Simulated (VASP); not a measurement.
VASP 6.6.1 run: CdTe

INCAR

```
ISMEAR = -1
IBRION = -1
ISIF = 2
SIGMA = 0.02
NELM = 120
METAGGA = TPSS
LCHARG = .FALSE.
LWAVE = .FALSE.
PREC = Accurate
LASPH = .TRUE.
LREAL = .FALSE.
EDIFF = 1E-7
NSW = 0
NBANDS = 16
ENCUT = 520
```

KPOINTS

```
KPOINTS created by Atomic Simulation Environment
0
Gamma
6 6 6
0 0 0
```

POSCAR

```
Cd Te
 1.0000000000000000
    -0.1183603717000000    3.2599933980000002    3.2599933980000002
     3.2599933980000002   -0.1183603717000000    3.2599933980000002
     3.2599933980000002    3.2599933980000002   -0.1183603717000000
 Cd  Te
   1   1
Cartesian
 -0.0219872965531775 -0.0219872965531775 -0.0219872965531775
  1.6223939026281780  1.6223939026281777  1.6223939026281782
```

The recommended PBE PAW datasets give the neutral cell 18 valence electrons.

Command

```
mpirun -np 1 vasp_std
```

OSZICAR

```
N       E                     dE             d eps       ncg     rms          rms(c)
DAV:   1     0.807003484923E+02    0.80700E+02   -0.81369E+03  1024   0.968E+02
DAV:   2    -0.202522352664E+02   -0.10095E+03   -0.95859E+02  1256   0.236E+02
DAV:   3    -0.238718255021E+02   -0.36196E+01   -0.36150E+01  1248   0.461E+01
DAV:   4    -0.239016512622E+02   -0.29826E-01   -0.29825E-01  1608   0.381E+00
DAV:   5    -0.239017186466E+02   -0.67384E-04   -0.67384E-04  1288   0.167E-01    0.476E+00
DAV:   6    -0.209908986866E+02    0.29108E+01   -0.34107E+00  1024   0.231E+01    0.500E+00
DAV:   7    -0.209352092137E+02    0.55689E-01   -0.86948E-02  1256   0.273E+00    0.323E+00
DAV:   8    -0.209172687449E+02    0.17940E-01   -0.10324E-01  1136   0.220E+00    0.555E-01
DAV:   9    -0.209193469632E+02   -0.20782E-02   -0.66700E-03  1112   0.582E-01    0.405E-01
DAV:  10    -0.209193872539E+02   -0.40291E-04   -0.46018E-04  1216   0.124E-01    0.244E-01
DAV:  11    -0.209197175485E+02   -0.33029E-03   -0.68452E-04  1176   0.141E-01    0.290E-02
DAV:  12    -0.209198288884E+02   -0.11134E-03   -0.18654E-04  1304   0.718E-02    0.135E-02
DAV:  13    -0.209198538364E+02   -0.24948E-04   -0.60589E-05  1152   0.404E-02    0.154E-02
DAV:  14    -0.209198570084E+02   -0.31720E-05   -0.42756E-06  1360   0.119E-02    0.787E-03
DAV:  15    -0.209198591186E+02   -0.21103E-05   -0.75717E-06  1104   0.148E-02    0.471E-03
DAV:  16    -0.209198593444E+02   -0.22573E-06   -0.19662E-07  1320   0.300E-03    0.116E-03
DAV:  17    -0.209198593049E+02    0.39416E-07   -0.10399E-07  1112   0.204E-03
   1 F= -.20919859E+02 E0= -.20919859E+02  d E =-.459686E-09
```

From OUTCAR

```
k-points           NKPTS =     32   k-points in BZ     NKDIM =     32   number of bands    NBANDS=     16

   NELECT =      18.0000    total number of electrons

   dimension x,y,z NGX =    36 NGY =   36 NGZ =   36
   dimension x,y,z NGXF=    72 NGYF=   72 NGZF=   72

  energy-cutoff  :      520.00
  volume of cell :       73.06
      direct lattice vectors                 reciprocal lattice vectors
    -0.118360372  3.259993398  3.259993398    -0.145264670  0.150737486  0.150737486
     3.259993398 -0.118360372  3.259993398     0.150737486 -0.145264670  0.150737486
     3.259993398  3.259993398 -0.118360372     0.150737486  0.150737486 -0.145264670

 k-points in reciprocal lattice and weights: KPOINTS created by Atomic Simulation Env
   0.00000000  0.00000000  0.00000000       0.005
   0.16666667  0.00000000  0.00000000       0.028
   0.33333333  0.00000000  0.00000000       0.028
   0.50000000  0.00000000  0.00000000       0.014
   0.16666667  0.16666667  0.00000000       0.028
   0.33333333  0.16666667 -0.00000000       0.056
   0.50000000  0.16666667  0.00000000       0.056
  -0.33333333  0.16666667  0.00000000       0.056
   ...

 E-fermi :   2.1355

 k-point     1 :       0.0000    0.0000    0.0000
  band No.  band energies     occupation
      1      -9.1880      2.00000
      2      -6.3968      2.00000
      3      -6.3968      2.00000
      4      -6.3923      2.00000
      5      -6.1862      2.00000
      6      -6.1862      2.00000
      7       1.6131      2.00000
      8       1.6131      2.00000
      9       1.8071      2.00000
     10       2.4656      0.00000
     11       6.3432      0.00000
     12       6.3432      0.00000
     13       6.8412      0.00000
     14       9.3378      0.00000
     15      11.0914      0.00000
     16      11.0914      0.00000

 k-point     2 :       0.1667    0.0000    0.0000
  band No.  band energies     occupation
      1      -9.1030      2.00000
      2      -6.3811      2.00000
      3      -6.3798      2.00000
      4      -6.3210      2.00000
      5      -6.1878      2.00000
      6      -6.1856      2.00000
      7       0.0208      2.00000
      8       1.4287      2.00000
      9       1.6213      2.00000
     10       3.5527      0.00000
     11       6.5006      0.00000
     12       6.6800      0.00000
     13       7.0623      0.00000
     14      10.2137      0.00000
     15      10.2416      0.00000
     16      10.5412      0.00000

 k-point     3 :       0.3333    0.0000    0.0000
  band No.  band energies     occupation
      1      -8.9322      2.00000
      2      -6.3557      2.00000
      3      -6.3532      2.00000
      4      -6.1869      2.00000
      5      -6.1806      2.00000
      6      -6.0893      2.00000
      7      -1.6495      2.00000
      8       1.1130      2.00000
      9       1.2958      2.00000
     10       3.7766      0.00000
     11       7.0630      0.00000
     12       7.1753      0.00000
     13       7.9506      0.00000
     14      10.0583      0.00000
     15      10.3989      0.00000
     16      11.0262      0.00000

 ...

  Total       -0.1868805     -0.1868805     -0.1868805      0.2918727      0.2918727      0.2918727
  in kB       -4.0980201     -4.0980201     -4.0980201      6.4003454      6.4003454      6.4003454
  external PRESSURE =      -4.0980201 kB  Pullay stress =       0.0000000 kB

 POSITION                                       TOTAL-FORCE (eV/Angst)
 -----------------------------------------------------------------------------------
      6.37964      6.37964      6.37964        -0.004094     -0.004094     -0.004094
      1.62239      1.62239      1.62239         0.004094      0.004094      0.004094
 -----------------------------------------------------------------------------------
    total drift:                               -0.000019     -0.000019     -0.000019

  FREE ENERGIE OF THE ION-ELECTRON SYSTEM (eV)
  ---------------------------------------------------
  free  energy   TOTEN  =       -20.9198593049 eV

  energy  without entropy=      -20.9198593045  energy(sigma->0) =      -20.91985930
```

It converged. Results: gap between bands v and c on the k mesh 0.66 eV; least direct gap on the k mesh 0.66 eV; pressure -0.4 GPa. Band v is the last that the valence electrons fill when counted band by band, and c is the next.

On sound settings PBE gives a gap of 0.46 eV on its mesh and a pressure of -0.2 GPa for the intended cell.

The run took about 2.2 min on one core of a shared host (Intel Xeon Platinum 8488C) and held 0.23 GiB at most.
